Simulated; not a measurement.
## Every step of a relaxation of SbAs (puckered layer)

DFT, PBEsol, PAW with the program's default frozen-core files, scalar-relativistic; a Γ-centred 9×7×1 k mesh, Fermi–Dirac smearing of 0.05 eV, no spin polarisation. The run relaxes the plane's vectors and the atoms.

Command: `dft run input.yaml --threads 2 --pin off --max-ram 5120MiB --backend cpu --events-out ev --progress --plain --runs-dir out` It took 4.2 min on 2 threads of Arm Neoverse V2 (shared host), peak memory 0.83 GiB.

```yaml
crystal:
  lattice:
    - [3.87, 0.0, 0.0]
    - [0.0, 5.289, 0.0]
    - [0.0, 0.0, 22.0]
  atoms:
    - { symbol: As, position: [0.0, 0.09, 0.5562909091] }
    - { symbol: Sb, position: [0.5, 0.41, 0.5562909091] }
    - { symbol: Sb, position: [0.0, 0.91, 0.4437090909] }
    - { symbol: As, position: [0.5, 0.59, 0.4437090909] }
  periodic: [true, true, false]
kpoints:
  mp_grid: { grid: [9, 7, 1] }
scf:
  occupations: { method: fermi_dirac, width: 0.05 }
hamiltonian:
  xc: pbesol
  pseudopotentials: { kind: paw }
output:
  forces: true
  stress: true
  write_density: true
  write_potential: true
  elf: true
  volumetric_format: npy
relax:
  f_tol: 0.01
  max_steps: 60
  cell: {}
```

The program lengthens the vector along the normal, which doesn't repeat.

Each step lists its free energy a cell above the last geometry, the cell vectors (Å), and Cartesian positions (Å) with forces (eV/Å).

The first step:

```
step 1  dF = 367.73 meV
  cell 3.8700 0.0000 0.0000  0.0000 5.2890 0.0000  0.0000 0.0000 28.7536
  As 0.0000 0.4760 12.2384   0.0000 -1.1757 0.1256
  Sb 1.9350 2.1685 12.2384   0.0000 1.1757 0.2204
  Sb 0.0000 4.8130 9.7616   0.0000 1.1757 -0.2204
  As 1.9350 3.1205 9.7616   0.0000 -1.1757 -0.1256
```

Spin–orbit coupling is left out, which matters for the heavy atoms. The PAW files were made under PBE.

**Question.** Where does the relaxation end, and by which steps?

**Answer.** After 13 geometries, with a shortest distance of 2.639 Å. The further steps:
```
step 2  dF = 311.08 meV
  cell 3.7878 0.0000 0.0000  0.0000 5.2254 0.0000  0.0000 0.0000 28.7536
  As 0.0000 0.3128 12.3001   0.0000 0.7288 -0.4494
  Sb 1.8939 2.2999 12.3491   0.0000 -0.7288 -0.5619
  Sb 0.0000 4.9126 9.6509   0.0000 -0.7288 0.5619
  As 1.8939 2.9255 9.6999   0.0000 0.7288 0.4494
step 3  dF = 136.68 meV
  cell 3.8410 0.0000 0.0000  0.0000 5.1423 0.0000  0.0000 0.0000 28.7536
  As 0.0000 0.3537 12.2705   0.0000 0.0685 -0.0215
  Sb 1.9205 2.2174 12.2886   0.0000 -0.0684 -0.0376
  Sb 0.0000 4.7886 9.7114   0.0000 -0.0684 0.0376
  As 1.9205 2.9249 9.7295   0.0000 0.0685 0.0215
step 4  dF = 96.49 meV
  cell 3.8543 0.0000 0.0000  0.0000 4.9800 0.0000  0.0000 0.0000 28.7536
  As 0.0000 0.3205 12.2790   0.0000 -0.0175 -0.0537
  Sb 1.9272 2.1695 12.2983   0.0000 0.0175 -0.0671
  Sb 0.0000 4.6596 9.7017   0.0000 0.0175 0.0671
  As 1.9272 2.8105 9.7210   0.0000 -0.0175 0.0537
step 5  dF = 50.38 meV
  cell 3.9032 0.0000 0.0000  0.0000 4.7201 0.0000  0.0000 0.0000 28.7536
  As 0.0000 0.2682 12.2884   0.0000 -0.1113 -0.0579
  Sb 1.9516 2.0919 12.3062   0.0000 0.1113 -0.0708
  Sb 0.0000 4.4519 9.6938   0.0000 0.1113 0.0708
  As 1.9516 2.6282 9.7116   0.0000 -0.1113 0.0579
step 6  dF = 19.77 meV
  cell 4.0081 0.0000 0.0000  0.0000 4.4604 0.0000  0.0000 0.0000 28.7536
  As 0.0000 0.2091 12.2977   0.0000 -0.0245 -0.0004
  Sb 2.0041 2.0211 12.3024   0.0000 0.0245 -0.0452
  Sb 0.0000 4.2513 9.6976   0.0000 0.0245 0.0452
  As 2.0041 2.4393 9.7023   0.0000 -0.0245 0.0004
step 7  dF = 15.46 meV
  cell 4.0435 0.0000 0.0000  0.0000 4.4714 0.0000  0.0000 0.0000 28.7536
  As 0.0000 0.2112 12.3001   0.0000 0.0185 0.0666
  Sb 2.0218 2.0245 12.2895   0.0000 -0.0185 0.0179
  Sb 0.0000 4.2602 9.7105   0.0000 -0.0185 -0.0179
  As 2.0218 2.4469 9.6999   0.0000 0.0185 -0.0666
step 8  dF = 13.98 meV
  cell 4.0558 0.0000 0.0000  0.0000 4.4522 0.0000  0.0000 0.0000 28.7536
  As 0.0000 0.2078 12.3131   0.0000 0.0169 0.0456
  Sb 2.0279 2.0183 12.2820   0.0000 -0.0169 -0.0210
  Sb 0.0000 4.2444 9.7180   0.0000 -0.0169 0.0210
  As 2.0279 2.4340 9.6869   0.0000 0.0169 -0.0456
step 9  dF = 35.16 meV  (not accepted)
  cell 4.1295 0.0000 0.0000  0.0000 4.3313 0.0000  0.0000 0.0000 28.7536
  As 0.0000 0.1885 12.5102   0.0000 0.0483 -0.2379
  Sb 2.0648 1.9772 12.1127   0.0000 -0.0483 0.1242
  Sb 0.0000 4.1428 9.8873   0.0000 -0.0483 -0.1242
  As 2.0648 2.3541 9.4898   0.0000 0.0483 0.2379
step 10  dF = 8.99 meV
  cell 4.0508 0.0000 0.0000  0.0000 4.4435 0.0000  0.0000 0.0000 28.7536
  As 0.0000 0.2079 12.3451   0.0000 -0.0087 0.0545
  Sb 2.0254 2.0139 12.2536   0.0000 0.0087 -0.0322
  Sb 0.0000 4.2356 9.7464   0.0000 0.0087 0.0322
  As 2.0254 2.4297 9.6549   0.0000 -0.0087 -0.0545
step 11  dF = 2.61 meV
  cell 4.0540 0.0000 0.0000  0.0000 4.4220 0.0000  0.0000 0.0000 28.7536
  As 0.0000 0.2034 12.3862   0.0000 -0.0049 0.0387
  Sb 2.0270 2.0076 12.2178   0.0000 0.0049 -0.0245
  Sb 0.0000 4.2186 9.7822   0.0000 0.0049 0.0245
  As 2.0270 2.4144 9.6138   0.0000 -0.0049 -0.0387
step 12  dF = 33.26 meV  (not accepted)
  cell 4.0828 0.0000 0.0000  0.0000 4.2979 0.0000  0.0000 0.0000 28.7536
  As 0.0000 0.1818 12.5199   0.0000 0.0042 -0.1914
  Sb 2.0414 1.9672 12.0997   0.0000 -0.0042 0.2008
  Sb 0.0000 4.1162 9.9003   0.0000 -0.0042 -0.2008
  As 2.0414 2.3307 9.4801   0.0000 0.0042 0.1914
step 13  dF = 0.00 meV
  cell 4.0553 0.0000 0.0000  0.0000 4.3980 0.0000  0.0000 0.0000 28.7536
  As 0.0000 0.1982 12.4194   0.0000 -0.0005 0.0041
  Sb 2.0276 2.0008 12.1894   0.0000 0.0005 -0.0021
  Sb 0.0000 4.1998 9.8106   0.0000 0.0005 0.0021
  As 2.0276 2.3972 9.5806   0.0000 -0.0005 -0.0041
step 14  dF = 1.60 meV  (same geometry on a basis chosen anew; earlier energies don't compare to the last digit)
  cell 4.0553 0.0000 0.0000  0.0000 4.3980 0.0000  0.0000 0.0000 28.7536
  As 0.0000 0.1982 12.4194   0.0000 -0.0006 0.0041
  Sb 2.0276 2.0008 12.1894   0.0000 0.0006 -0.0020
  Sb 0.0000 4.1998 9.8106   0.0000 0.0006 0.0020
  As 2.0276 2.3972 9.5806   0.0000 -0.0006 -0.0041
```
